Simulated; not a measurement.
# LaS (CsCl type): equation of state

The task here is to estimate one member of a computed series from the others.

Computed with an electronic-structure code (DFT PBE, scalar-relativistic, plane waves, PAW, unless a step's input says otherwise).

1 further run of the same task is left out (for a known fault of the program). Runs told in other sessions of the task aren't counted.

### The starting structure

It takes space group Pm-3m (No. 221, cubic). The conventional cell has a = 3.578 Å, b = 3.578 Å, c = 3.578 Å, α = 90.00°, β = 90.00°, γ = 90.00°. La (site symmetry m-3m) is surrounded by 8 S at 3.10 Å. S (site symmetry m-3m) is surrounded by 8 La at 3.10 Å.

Coordinates:

```cif
data_structure
_symmetry_space_group_name_H-M 'P 1'
_symmetry_Int_Tables_number 1
_cell_length_a 3.5779
_cell_length_b 3.5779
_cell_length_c 3.5779
_cell_angle_alpha 90.000
_cell_angle_beta 90.000
_cell_angle_gamma 90.000
_cell_volume 45.80
loop_
_atom_site_label
_atom_site_type_symbol
_atom_site_fract_x
_atom_site_fract_y
_atom_site_fract_z
_atom_site_occupancy
La1 La 0.00000 0.00000 0.00000 1
S1 S 0.50000 0.50000 0.50000 1
```

This cell comes from an earlier session at PBE: 22.901 Å³/atom at 0.00 GPa, on a 10×10×10 mesh.

Volume factors to run: 0.980, 1.020, 0.960, 1.040, 1.070, 1.100, 0.945.

The first run:

The input, input.yaml:

```yaml
crystal:
  lattice:
    - [3.5538685073, 0.0, 0.0]
    - [0.0, 3.5538685073, 0.0]
    - [0.0, 0.0, 3.5538685073]
  atoms:
    - { symbol: La, position: [0.0, 0.0, 0.0] }
    - { symbol: S, position: [0.5, 0.5, 0.5] }
basis:
  ecutwfc: 420
  ecutrho_ratio: 4
kpoints:
  mp_grid: { grid: [10, 10, 10] }
hamiltonian:
  xc: pbe
scf:
  occupations: { method: gaussian, width: 0.05 }
output:
  forces: true
  stress: true
  eigenvalues: true
```

Launch:

```
dft run input.yaml --threads 2 --pin off --max-ram 2662MiB --backend cpu --events-out ev --progress --plain --runs-dir out
```

Steps of the session up to this table: At 0.980 of the relaxed volume; Volume × 1.020; At 0.960 of the relaxed volume; Volume × 1.040; Volume × 1.070; At 1.100 of the relaxed volume; Scaling the volume by 0.945.

One table of the session follows, with a row left open; its other results are not shown here.

It belongs to the step «The fit». 

```
volume (Å³/atom)  energy (meV/atom)  pressure (GPa)
          21.641              18.36            4.94
          21.985               9.45            3.45
          22.443               2.28            1.64
          22.901               0.00            0.00
          23.359                  ?               ?
          23.817               8.28           -2.80
          24.504              24.12           -4.55
          25.191              46.92           -6.05
```

**Question.** Estimate the row for volume (Å³/atom) = 23.359.

Worked estimate for «energy (meV/atom)». A straight line through the neighbours (22.901, 0.00) and (23.817, 8.28) gives 0.00 + (8.28 − 0.00) × (23.359 − 22.901) / (23.817 − 22.901) = 4.14; a parabola fitted to 4 rows on both sides gives 2.22.

**Answer.** energy (meV/atom): 2.14; pressure (GPa): -1.47. In «energy (meV/atom)» the line misses by +2.00 and the parabola by +0.08.

Timing: 8 of the runs behind this (PBE single point; inputs of 2 atoms) took 1.1 to 7.1 s of wall time each (median 1.4 s), on 2 threads of Arm Neoverse V1. The hosts were shared, so the times are rough. The program was a development build.
